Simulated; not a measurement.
The elements of this relaxed trial crystal are hidden behind letters.

```
lattice vectors (Å)
   2.6316   -3.7322    0.0000
   2.6316    3.7322    0.0000
   0.0000    0.0000    3.6491
fractional positions
X 0.0000 0.0000 0.5000
Z 0.5000 0.5000 0.0000
Q 0.1418 0.8582 0.0000
Q 0.8582 0.1418 0.0000
Q 0.0000 0.5000 0.5000
Q 0.5000 0.0000 0.5000
```

These are results of an electronic-structure code, DFT PBE, scalar-relativistic, plane waves, PAW, not measurements. Cutoff 420 eV, Γ-centred 10×10×10 mesh (6-atom cell), Gaussian smearing of 0.10 eV, no spin polarisation.

```
Space group                                 : Cmmm (No. 65)
Conventional cell                           : a = 5.263 Å, b = 7.464 Å, c = 3.649 Å
Volume per atom                             : 11.95 Å³
Density                                     : 7.80 g/cm³
Energy over the elements                    : −1.82 eV/atom
Gap on the 10×10×10 mesh of the 6-atom cell : 0 eV (a metal)
```

Energies are uncorrected and count from the elements' standard states at the same level.

Question: X is a d-block element of period 6, Z is a p-block element of period 4 and Q is a p-block element of period 2. Which elements are they?

Answer: X = Ta, Z = Br, Q = F, so the formula is TaBrF4. Density times volume gives a mean mass of 7.80 × 11.95/1.6605 = 56.1 u per atom, and this set has 56.1 u. Ta is surrounded by 4 F at 2.11 Å, 4 F at 2.28 Å and 4 Br at 3.20 Å; Br has 2 F at 2.67 Å and 12 F at 2.84–2.92 Å (long contacts); F on a site of symmetry m2m has 2 Ta at 2.11 Å, 1 F at 2.12 Å, 4 F at 2.39 Å, 1 Br at 2.67 Å and 2 Br at 2.84 Å; 1 more site not described. Other sets within the hints have nearly the same mass, so mass alone doesn't settle it; this one was computed.

These runs have no spin–orbit coupling, which can matter for Ta. A structure relaxed within its symmetry needn't be a true minimum. Another cell of TaBrF4 relaxed alike, in P4/mmm, lies 0.49 eV/atom lower, so this cell isn't the stable form at this level.

Wall-clock times with 6 atoms in the input, where recorded: PBE single point, 16 s; PBE cell relaxation (4 runs), 22 s to 2.1 min each. They ran on one thread of Intel Xeon Platinum 8488C (Sapphire Rapids). Launch command: `dft run input.yaml --threads 1 --pin off --max-ram 2560MiB --backend cpu --events-out ev --progress --plain --runs-dir out`. Each time covers all that its run computed. The hosts were shared, and the program was a development build.
